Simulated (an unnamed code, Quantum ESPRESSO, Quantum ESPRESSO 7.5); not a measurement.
**honeycomb ZnO, 1 layer in a field-effect set-up**

Wanted: induced charge and band edges of honeycomb ZnO, 1 layer beside a charged plate.

Method: plane-wave DFT, PBE, GBRV ultrasoft pseudopotentials (geometry by the unnamed code with PAW datasets; geometry under PBE), in Quantum ESPRESSO 7.5.

## (1) The starting structure

The cell holds 2 atoms: 1 O and 1 Zn. Cell: a = 3.290 Å, b = 3.290 Å, c = 22.000 Å, α = 90.0°, β = 90.0°, γ = 120.0°. It derives from ZnO. Vacuum lies along c.

This sheet is a model structure: its symmetry is held, and its stability is not tested here.

## (2) Relaxation with the unnamed code

A relaxation in the unnamed code fixes the structure of this slab for the runs on it.

The input, input.yaml:

```yaml
crystal:
  lattice:
    - [3.29, 0.0, 0.0]
    - [-1.645, 2.8492235785, 0.0]
    - [0.0, 0.0, 22.0]
  atoms:
    - { symbol: O, position: [0.6666666667, 0.3333333333, 0.5] }
    - { symbol: Zn, position: [0.3333333333, 0.6666666667, 0.5] }
kpoints:
  mp_grid: { grid: [12, 12, 1] }
hamiltonian:
  xc: pbe
scf:
  occupations: { method: fermi_dirac, width: 0.05 }
  convergence: { dr2_threshold: 1.0e-08 }
efield:
  axis: 3
  dipole_correction: true
  ramp_position: 0.97
  ramp_width: 0.04
relax:
  f_tol: 0.01
  cell: { fix: [c, alpha, beta] }
output:
  write_potential: true
  write_density: true
  volumetric_format: npy
```

On the command line:

```
$ dft run input.yaml --threads 4 --pin off --max-ram 8192MiB --backend cpu --events-out ev --progress --plain --runs-dir out
```

Numbers of over 12 decimals in the logs are rounded to 6 here.

Log:

```text
Warning: relax.cell: scf.convergence.dr2_threshold = 1e-8 eV is looser than the 2e-10 eV advised for a relaxation that steers and ends on the stress (1e-10 eV for each atom of the cell: 2). What an SCF threshold leaves in a stress goes as its square root, and in the free energy as the threshold itself, and one threshold admits the most on a small cell: [figures from the program's tests cut] Set scf.convergence.dr2_threshold to 2e-10 eV or tighter. The threshold is an SCF's pass mark: one that does not reach it within its budget of iterations ends unconverged, or closes short of it on a stop that the run arms, and scf.convergence.dr2_threshold's page says what that costs each kind of run
Engine: dft, aarch64-unknown-linux-gnu
Pseudopotentials: kind: paw
Pseudopotential: O, paw, valence charge 6, recommended cutoff 420 eV (normal), O.paw
Pseudopotential: Zn, paw, valence charge 12, recommended cutoff 420 eV (normal), Zn.paw
Functional definition: PBE
  parameter kappa = 0.804
  parameter beta = 0.066725
  exchange = pbe_x(kappa = kappa, mu = beta*pi^2/3)
  correlation = pbe_c(beta = beta)
Crystal: 2 atoms, lattice volume = 206.227 Å³
Basis set: ecut = 420 eV, 4093 PW (Γ), exchange–correlation on 48×48×300 points (8 copies of the dense FFT grid, shifted against one another)
Bands: 13, of which v1, the nominal top of the filled ones, is band 9 counted from 1 (8 counted from 0)
Symmetry: 6 space group operations
k-points: 19 of 144 (time reversal used)
Non-local potential: O, projectors of the file, l = 0: 2, l = 1: 2, l = 2: 1
Non-local potential: Zn, projectors of the file, l = 0: 2, l = 1: 2, l = 2: 3, l = 3: 1
PAW form: soft (Blöchl's): semilocal exchange-correlation on the pseudo side does not see the compensation charge
PAW one-centre angular grid: O, 110 points (default); XC on 64 Gauss nodes
PAW one-centre angular grid: Zn, 590 points (default); XC on 64 Gauss nodes
Initial density: superposition of atomic densities (neutral atoms: chi_scale 0, normalization atom), corrected by the library's trained network
Initial wavefunctions: pseudopotential atomic-orbital guess
Functional: x = pbe(κ = 0.804, μ = 0.219515), c = pbe(β = 0.066725)
SCF iter   1: F=—  HF=-3886.401214 eV  |F-HF|=—  |Δ(HF+E_count)|=         —  Δρ=1.74e-3  dr2=2.95e-3  ethr=1.77e-3  p=0.000 e·Å  D=1.23e-7 V/Å  ΔV_dip=-0.00 eV  dr2_dipole=4.91e-11  V_vac-E_F(+/−)=4.50/4.50 eV  ⟨swp⟩=6.2  Hψ=1596  notcnv=0
efield: sawtooth ramp at fractional position 0.9700 (set: `efield.ramp_position`, or a place that a band, a saddle search or an elastic batch's reference lends), width 0.0400; the density the first Hamiltonian is built on has a dipole p = 0.000 e·Å; the dipole correction subtracts the counter field D = 1.23e-7 V/Å, which shifts the + side's vacuum level by -0.00 eV against the − side's; the planar-averaged density in the ramp window peaks in size at 4.6e-6 e/Å³
preconditioner: auto → none  [insulator: Δε(μ)=1.660 eV  Ē_g=11.746 eV  σ=0.050 eV  W_gap=1.00  n_scr=12 (ndim 8)  ℏωp=11.0 eV  f_vac=0.823  D(μ)=0.00/eV (n_scr^D=0)  ε∞_Penn≈1.9]
SCF iter   2: F=—  HF=-3886.402174 eV  |F-HF|=—  |Δ(HF+E_count)|=   9.60e-4  Δρ=5.68e-4  dr2=4.32e-4  ethr=1.64e-5  p=0.000 e·Å  D=4.76e-6 V/Å  ΔV_dip=-0.00 eV  dr2_dipole=1.13e-10  V_vac-E_F(+/−)=4.43/4.43 eV  ⟨swp⟩=2.1  Hψ=617  notcnv=0
SCF iter   3: F=—  HF=-3886.402352 eV  |F-HF|=—  |Δ(HF+E_count)|=   1.78e-4  Δρ=4.08e-4  dr2=2.02e-4  ethr=2.40e-6  p=-0.000 e·Å  D=-7.52e-7 V/Å  ΔV_dip=0.00 eV  dr2_dipole=4.98e-12  V_vac-E_F(+/−)=4.41/4.41 eV  ⟨swp⟩=2.0  Hψ=466  notcnv=0
SCF iter   4: F=—  HF=-3886.402590 eV  |F-HF|=—  |Δ(HF+E_count)|=   2.38e-4  Δρ=2.48e-4  dr2=6.72e-5  ethr=1.12e-6  p=-0.000 e·Å  D=-2.27e-7 V/Å  ΔV_dip=0.00 eV  dr2_dipole=2.67e-12  V_vac-E_F(+/−)=4.40/4.40 eV  ⟨swp⟩=2.3  Hψ=423  notcnv=0
SCF iter   5: F=—  HF=-3886.402682 eV  |F-HF|=—  |Δ(HF+E_count)|=   9.15e-5  Δρ=6.30e-5  dr2=5.63e-6  ethr=3.73e-7  p=-0.000 e·Å  D=-1.45e-9 V/Å  ΔV_dip=0.00 eV  dr2_dipole=1.34e-12  V_vac-E_F(+/−)=4.39/4.39 eV  ⟨swp⟩=2.9  Hψ=461  notcnv=0
SCF iter   6: F=—  HF=-3886.402681 eV  |F-HF|=—  |Δ(HF+E_count)|=   1.19e-6  Δρ=8.37e-6  dr2=1.07e-7  ethr=3.13e-8  p=0.000 e·Å  D=1.11e-6 V/Å  ΔV_dip=-0.00 eV  dr2_dipole=2.40e-12  V_vac-E_F(+/−)=4.38/4.38 eV  ⟨swp⟩=2.3  Hψ=479  notcnv=0
SCF iter   7: F=-3886.402681 eV  HF=-3886.402681 eV  |F-HF|=1.02e-8  |Δ(HF+E_count)|=   8.58e-7  Δρ=2.17e-6  dr2=7.93e-9  ethr=5.56e-11  p=-0.000 e·Å  D=-6.76e-7 V/Å  ΔV_dip=0.00 eV  dr2_dipole=6.46e-12  V_vac-E_F(+/−)=4.38/4.38 eV  ⟨swp⟩=6.2  Hψ=1575  notcnv=0
SCF 1 converged in 7 iterations: F = -3886.402681 eV  dr2 = 7.93e-9
  greatest PAW one-centre occupation: 0.988 electrons in one spin orbital (limit 2), on the Zn atom at site 1 (counted from 0), in its partial waves of l = 2
relax step   1: F+E_penalty+E_count = -3886.40268148 eV  Δ(F+E_penalty+E_count) = +0.000e0 eV  max|allowed force component| = 6.676e-6 eV/Å  Δτ_max = 0.0000 Å  P = -0.164 GPa  Ω = 206.227 Å³  fix = [c, alpha, beta]  reactions: c +0.000 GPa  (7 SCF iters, accepted)
Crystal: 2 atoms, lattice volume = 205.571 Å³
Basis set: ecut = 420 eV, 4069 PW (Γ), exchange–correlation on 48×48×300 points (8 copies of the dense FFT grid, shifted against one another)
Initial density: handed on by an earlier stage of this run
Initial wavefunctions: those handed on with the density
iter 1 solved again at ethr=7.29e-7 eV; its pass at ethr=3.10e-3 eV (dr2=1.31e-4 eV) is discarded
SCF iter   1: F=—  HF=-3886.403799 eV  |F-HF|=—  |Δ(HF+E_count)|=         —  Δρ=2.45e-4  dr2=1.27e-4  ethr=7.29e-7  p=-0.000 e·Å  D=-6.76e-7 V/Å  ΔV_dip=0.00 eV  dr2_dipole=1.26e-11  V_vac-E_F(+/−)=4.38/4.38 eV  ⟨swp⟩=2.4  Hψ=1508  notcnv=0
efield: sawtooth ramp at fractional position 0.9700 (set: `efield.ramp_position`, or a place that a band, a saddle search or an elastic batch's reference lends), width 0.0400; the density the first Hamiltonian is built on has a dipole p = -0.000 e·Å; the dipole correction subtracts the counter field D = -6.76e-7 V/Å, which shifts the + side's vacuum level by +0.00 eV against the − side's; the planar-averaged density in the ramp window peaks in size at 2.6e-6 e/Å³
preconditioner: auto → none  [insulator: Δε(μ)=1.663 eV  Ē_g=11.901 eV  σ=0.050 eV  W_gap=1.00  n_scr=12 (ndim 8)  ℏωp=11.0 eV  f_vac=0.818  D(μ)=0.00/eV (n_scr^D=0)  ε∞_Penn≈1.9]
[...]
Crystal: 2 atoms, lattice volume = 204.681 Å³
iter 1 solved again at ethr=1.36e-6 eV; its pass at ethr=3.10e-3 eV (dr2=2.45e-4 eV) is discarded
SCF iter   1: F=—  HF=-3886.404618 eV  |F-HF|=—  |Δ(HF+E_count)|=         —  Δρ=3.37e-4  dr2=2.38e-4  ethr=1.36e-6  p=0.000 e·Å  D=9.46e-7 V/Å  ΔV_dip=-0.00 eV  dr2_dipole=4.74e-12  V_vac-E_F(+/−)=4.36/4.36 eV  ⟨swp⟩=2.3  Hψ=1616  notcnv=0
efield: sawtooth ramp at fractional position 0.9700 (set: `efield.ramp_position`, or a place that a band, a saddle search or an elastic batch's reference lends), width 0.0400; the density the first Hamiltonian is built on has a dipole p = 0.000 e·Å; the dipole correction subtracts the counter field D = 9.46e-7 V/Å, which shifts the + side's vacuum level by -0.00 eV against the − side's; the planar-averaged density in the ramp window peaks in size at 2.6e-6 e/Å³
preconditioner: auto → none  [insulator: Δε(μ)=1.667 eV  Ē_g=11.924 eV  σ=0.050 eV  W_gap=1.00  n_scr=12 (ndim 8)  ℏωp=11.0 eV  f_vac=0.818  D(μ)=0.00/eV (n_scr^D=0)  ε∞_Penn≈1.9]
SCF iter   2: F=—  HF=-3886.404599 eV  |F-HF|=—  |Δ(HF+E_count)|=   1.90e-5  Δρ=3.10e-4  dr2=1.54e-4  ethr=1.32e-6  p=-0.000 e·Å  D=-5.01e-7 V/Å  ΔV_dip=0.00 eV  dr2_dipole=8.79e-13  V_vac-E_F(+/−)=4.33/4.33 eV  ⟨swp⟩=2.0  Hψ=418  notcnv=0
SCF iter   3: F=—  HF=-3886.404562 eV  |F-HF|=—  |Δ(HF+E_count)|=   3.72e-5  Δρ=4.80e-5  dr2=2.22e-6  ethr=8.58e-7  p=-0.000 e·Å  D=-8.96e-8 V/Å  ΔV_dip=0.00 eV  dr2_dipole=2.82e-16  V_vac-E_F(+/−)=4.34/4.34 eV  ⟨swp⟩=2.3  Hψ=377  notcnv=0
SCF iter   4: F=—  HF=-3886.404577 eV  |F-HF|=—  |Δ(HF+E_count)|=   1.44e-5  Δρ=2.12e-5  dr2=5.54e-7  ethr=1.23e-8  p=0.000 e·Å  D=3.37e-8 V/Å  ΔV_dip=-0.00 eV  dr2_dipole=1.63e-13  V_vac-E_F(+/−)=4.34/4.34 eV  ⟨swp⟩=2.0  Hψ=407  notcnv=0
SCF iter   5: F=-3886.404576 eV  HF=-3886.404576 eV  |F-HF|=3.68e-9  |Δ(HF+E_count)|=   3.53e-7  Δρ=2.52e-6  dr2=8.20e-9  ethr=5.56e-11  p=-0.000 e·Å  D=-1.48e-7 V/Å  ΔV_dip=0.00 eV  dr2_dipole=2.46e-17  V_vac-E_F(+/−)=4.34/4.34 eV  ⟨swp⟩=6.9  Hψ=1653  notcnv=0
SCF 3 converged in 5 iterations: F = -3886.404576 eV  dr2 = 8.20e-9
relax step   3: F+E_penalty+E_count = -3886.40457632 eV  Δ(F+E_penalty+E_count) = -7.985e-4 eV  max|allowed force component| = 5.587e-6 eV/Å  Δτ_max = 0.0000 Å  P = +0.003 GPa  Ω = 204.681 Å³  energy of the carried Pulay correction = +7.110e-4 eV  fix = [c, alpha, beta]  reactions: c +0.003 GPa  (5 SCF iters, accepted)
Initial wavefunctions: pseudopotential atomic-orbital guess (no wavefunctions were taken with the density)
iter 1 solved again at ethr=2.70e-7 eV; its pass at ethr=3.10e-3 eV (dr2=4.86e-5 eV) is discarded
SCF iter   1: F=—  HF=-3886.403859 eV  |F-HF|=—  |Δ(HF+E_count)|=         —  Δρ=2.22e-5  dr2=1.80e-7  ethr=2.70e-7  p=-0.000 e·Å  D=-1.48e-7 V/Å  ΔV_dip=0.00 eV  dr2_dipole=1.97e-15  V_vac-E_F(+/−)=4.34/4.34 eV  ⟨swp⟩=3.2  Hψ=2265  notcnv=0
efield: sawtooth ramp at fractional position 0.9700 (set: `efield.ramp_position`, or a place that a band, a saddle search or an elastic batch's reference lends), width 0.0400; the density the first Hamiltonian is built on has a dipole p = -0.000 e·Å; the dipole correction subtracts the counter field D = -1.48e-7 V/Å, which shifts the + side's vacuum level by +0.00 eV against the − side's; the planar-averaged density in the ramp window peaks in size at 2.6e-6 e/Å³
preconditioner: auto → none  [insulator: Δε(μ)=1.656 eV  Ē_g=11.911 eV  σ=0.050 eV  W_gap=1.00  n_scr=12 (ndim 8)  ℏωp=11.0 eV  f_vac=0.819  D(μ)=0.00/eV (n_scr^D=0)  ε∞_Penn≈1.9]
SCF iter   2: F=—  HF=-3886.403870 eV  |F-HF|=—  |Δ(HF+E_count)|=   1.17e-5  Δρ=1.30e-5  dr2=1.64e-7  ethr=9.99e-10  p=-0.000 e·Å  D=-1.18e-7 V/Å  ΔV_dip=0.00 eV  dr2_dipole=1.77e-15  V_vac-E_F(+/−)=4.34/4.34 eV  ⟨swp⟩=2.1  Hψ=420  notcnv=0
SCF iter   3: F=—  HF=-3886.403870 eV  |F-HF|=—  |Δ(HF+E_count)|=   5.91e-8  Δρ=8.49e-6  dr2=9.21e-8  ethr=9.13e-10  p=-0.000 e·Å  D=-1.50e-7 V/Å  ΔV_dip=0.00 eV  dr2_dipole=1.85e-15  V_vac-E_F(+/−)=4.34/4.34 eV  ⟨swp⟩=2.0  Hψ=418  notcnv=0
SCF iter   4: F=-3886.403870 eV  HF=-3886.403870 eV  |F-HF|=4.82e-10  |Δ(HF+E_count)|=   1.19e-8  Δρ=7.47e-7  dr2=3.47e-10  ethr=5.56e-11  p=-0.000 e·Å  D=-1.35e-7 V/Å  ΔV_dip=0.00 eV  dr2_dipole=1.19e-15  V_vac-E_F(+/−)=4.34/4.34 eV  ⟨swp⟩=6.8  Hψ=1684  notcnv=0
SCF 4 converged in 4 iterations: F = -3886.403870 eV  dr2 = 3.47e-10
relax step   4: F+E_penalty+E_count = -3886.40387036 eV  Δ(F+E_penalty+E_count) = +7.060e-4 eV  max|allowed force component| = 5.670e-6 eV/Å  Δτ_max = 0.0000 Å  P = -0.003 GPa  Ω = 204.681 Å³  fix = [c, alpha, beta]  reactions: c +0.000 GPa  stress off target by 4.02e-3 GPa on what of the cell is left free  SCF on the basis re-selected at this cell (its energy is not comparable with the rows above)  (4 SCF iters)
basis re-selected at this cell: Δ(F+E_penalty+E_count) = +7.060e-4 eV, ΔP = -0.005 GPa vs the last step (what re-selecting the basis moved, of the pressure what is left beyond the Pulay correction that the steps carried, after the strain that the cell walked since its last selection, with what the two solves' SCF thresholds leave and, on support functions, any second-order correction that the steps lacked; it is no m [...]
SCF converged after 4 iterations
Free energy (F): -3886.403870 eV
Harris-Foulkes:  -3886.403870 eV  (|F-HF|=4.82e-10)
Internal energy: -3886.403870 eV  (E = F + TS)
E sigma→0 (E₀):  -3886.403870 eV
Fermi energy:    -2.899582 eV
Dipole field:    D = -0.000000 V/Å  (p = -0.000000 e·Å, saw-weighted, corrected)
Work function:   Φ+ = 4.3372 eV   Φ− = 4.3372 eV
Levels:          The Fermi level and band energies are counted from a zero that moves with the ramp; work functions are not
--- Per-component energies (eV) ---
  E_band       = -165.525931
  E_kinetic    = 304.161955
  E_local      = -12007.692502  (includes V_loc(G=0)·N_el)
  E_nonlocal   = 665.902586
  E_hartree    = 5726.327505
  E_xc         = -209.286702
  E_vxc        = -143.846106  (∫ρ·V_xc dr)
  E_paw        = -1988.488697  (= ΣΔE_a)
  E_vpaw       = -436.708263  (= ΣTr[D̂ρ^β])
  E_aug_tail   = 0.002113  (compensation charges beyond the density's cutoff)
  E_efield     = 0.000000  (sawtooth field / dipole correction)
  E_vefield    = 0.000000  (∫n·V_field dr)
  E_ewald      = 3622.669873
  E_smearing   = -0.000000  (= −TS)
  E_closure    = -0.000000  (closes the sum)
  Σ components = -3886.403870   (vs F -3886.403870, Δ=0.00e0)
--- Forces (eV/Å), atoms counted from 1 ---
  atom   1  O      0.00000000     0.00000000    -0.00000575
  atom   2  Zn     0.00000000    -0.00000000     0.00000559
  max |Σ_I F_I| component: 1.57e-7 eV/Å
--- Stress (GPa, compression-positive) ---
       -0.004019       0.000000       0.000000
        0.000000      -0.004019      -0.000000
        0.000000      -0.000000       0.000203
  P = ⅓ Tr σ = -0.0026 GPa (-0.026 kbar)
--- Band table (eV; the first three rows and the last of 19) ---
  k-point 0: bands = [... 5 lower, -8.5185, -6.2949, -3.7512, -3.7512, -2.0949, 0.6972, 1.3396, 1.8394]
  k-point 1: bands = [... 5 lower, -8.5212, -6.1778, -4.1511, -3.8704, -1.6994, 0.7840, 1.4766, 1.9792]
  k-point 2: bands = [... 5 lower, -8.5203, -5.8721, -4.9260, -4.1956, -0.9287, 1.0321, 1.8821, 2.3936]
  k-point 18: bands = [... 5 lower, -7.8718, -7.4946, -7.4139, -4.4904, 3.0622, 3.5264, 5.1921, 5.8531]
--- Relaxed structure (3 steps of the walk, 3 accepted, 1 SCFs on fresh bases) ---
  F+E_penalty+E_count = -3886.40387036 eV   max|allowed force component| = 5.670e-6 eV/Å   (the final SCF, on the basis selected at the relaxed cell)
  cell:  # Å, volume = 204.6814 Å³
    - [3.277650, 0.0, 0]
    - [-1.638825, 2.838528, 0]
    - [0, 0, 22.0]
  atoms:
    - { symbol: O, position: [0.666667, 0.333333, 0.500000] }
    - { symbol: Zn, position: [0.333333, 0.666667, 0.500000] }
```

Wall time 4.7 s (4 threads of Arm Neoverse V1, shared host); peak memory 0.45 GiB.

Relaxation path:

```tsv
step	energy less that of the first step (eV)	largest force component (eV/Å)	pressure (GPa)	volume (Å³)
1	0.0000	0.0000	-0.16	206.23
2	-0.0011	0.0000	-0.09	205.57
3	-0.0019	0.0000	0.00	204.68
4*	-0.0012	0.0000	0.00	204.68
```

Relaxation steps marked * repeat the geometry before them on a plane-wave basis chosen anew for their cell, so energy and pressure can jump there.

```tsv
cell as run	before	after	change
a (Å)	3.290	3.278	-0.4 %
b (Å)	3.290	3.278	-0.4 %
```

Final coordinates:

```xyz
2
Lattice="3.2776 0.0000 0.0000 -1.6388 2.8385 0.0000 0.0000 0.0000 22.0000" Properties=species:S:1:pos:R:3
O     1.6388    0.9462   11.0000
Zn    0.0000    1.8924   11.0000
```

Numbers from this step:

```
free energy                                                      : -3886.4039 eV
Fermi energy                                                     : -2.900 eV
gap by band count                                                : 1.656 eV
symmetry operations                                              : 6
dipole along the normal                                          : -1.01e-7 e·Å
vacuum level at the upper face over a Fermi level inside the gap : 4.337 eV
vacuum level at the lower face over a Fermi level inside the gap : 4.337 eV
```

[end of part 1 of 7]

[Logs are printed without paths, hosts, clocks, repeated set-up lines and the standing remarks that a program may print on its own settings, such as how far it seeks lower states.]

[Hosts, paths, dates, database ids (printed as entryN), source tags and the programs' standing remarks are cut or masked in the printed files.]

[Maps of the electrostatic potential energy from the unnamed code leave out the sawtooth potential of an applied field or a dipole correction, so their vacuum need not be flat; planar profiles and work functions include it.]
